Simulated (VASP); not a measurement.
# PbTe: transport in the constant relaxation-time approximation, by functional and spin-orbit coupling

PbTe, Fm-3m (no. 225), 2 atoms in the cell.

| Functional | Spin-orbit coupling | Variation | Dense mesh (KPOINTS_ELPH) | Electron mobility at 300 K (cm^2/(V s)) | Hole mobility at 300 K (cm^2/(V s)) | Electrons less holes for that mobility (10^18 cm^-3) | Holes less electrons for that mobility (10^18 cm^-3) | Seebeck coefficient under electron doping at 300 K (uV/K) |
|---|---|---|---|---|---|---|---|---|
| PBE | no | as recommended | 29 × 29 × 29 | 153 | 168 | 5.00 | 5.00 | -248 |
| PBEsol | no | as recommended | 29 × 29 × 29 | 162 | 170 | 5.00 | 5.00 | -242 |
| LDA | no | as recommended | 29 × 29 × 29 | 163 | 173 | 5.00 | 5.00 | -241 |
| r2SCAN | no | as recommended | 29 × 29 × 29 | 134 | 174 | 5.00 | 5.00 | -269 |
| PBE | no | the mesh of the spin-orbit run | 20 × 20 × 20 | 160 | 146 | 5.00 | 5.00 | -255 |
| PBE | no | range of temperatures, another relaxation time | 29 × 29 × 29 | 1528 | 1677 | 5.00 | 5.00 | -248 |
| PBE | no | linear energy grid | 29 × 29 × 29 | 153 | 168 | 5.00 | 5.00 | -248 |
| PBE | no | carriers typed another way | 29 × 29 × 29 | 142 | 160 | 14.82 | 14.82 | -169 |
| PBE | yes | spin-orbit coupling on | 20 × 20 × 20 | 140 | 105 | 5.00 | 5.00 | -156 |

Limits: Conductivity, mobility and heat conductivity scale with the typed relaxation time, here the same at all temperatures, so the change of scattering with temperature is missing; rows 1, 2, 3, 4, 5, 6, 7, 8: runs without spin-orbit coupling miss its shifts and splittings of the bands, which are large with heavy elements; convergence in the dense mesh isn't shown: a finer one can change the values by tens of percent, and electrons in a sharp valley severalfold; row 7: on the linear energy grid this version miscounts the few carriers of a semiconductor, so its mobilities here are the conductivity over the typed density.

## Input of the first row

INCAR:
```
SYSTEM = TePb
  ALGO = Normal
  EDIFF = 1E-8
  EFERMI = MIDGAP
  ELPH_FERMI_NEDOS = 2001
  ELPH_ISMEAR = -24
  ELPH_MODE = TRANSPORT
  ELPH_SCATTERING_APPROX = CRTA
  ELPH_SELFEN_CARRIER_DEN = -5e19 -5e18 5e18 5e19
  ELPH_SELFEN_TEMPS = 100 200 300 400 500
  ENCUT = 320
  GGA = PE
  ISMEAR = 0
  KPAR = 4
  LASPH = .True.
  LCHARG = .False.
  LREAL = .False.
  LWAVE = .False.
  NELM = 100
  PREC = Accurate
  SIGMA = 0.01
  TRANSPORT_NEDOS = 2001
  TRANSPORT_RELAXATION_TIME = 1E-14
```

KPOINTS:
```
k-points
0
Gamma
  5 5 5
```

KPOINTS_ELPH:
```
Automatic mesh
0
Gamma
  29 29 29
  0 0 0
```

POSCAR:
```
TePb
1.0
    0.0000000000      3.2310000000      3.2310000000
    3.2310000000      0.0000000000      3.2310000000
    3.2310000000      3.2310000000      0.0000000000
Pb Te
1 1
Direct
    0.0000000000      0.0000000000      0.0000000000
    0.5000000000      0.5000000000      0.5000000000
```

Commands:
```
cat potpaw_PBE.64/Pb_d/POTCAR potpaw_PBE.64/Te/POTCAR > POTCAR
mpirun -np 4 vasp_std > vasp.out
```

Changes of the last row against the first:
```
+ LSORBIT = True
+ GGA_COMPAT = False
+ MAGMOM = 6*0
- mpirun -np 4 vasp_std > vasp.out
+ mpirun -np 4 vasp_ncl > vasp.out
(KPOINTS_ELPH)
-  29 29 29
+  20 20 20
```

VASP 6.6.1 took 76 s on 4 cores (AMD EPYC 7R43 (Zen 3)), a shared host.
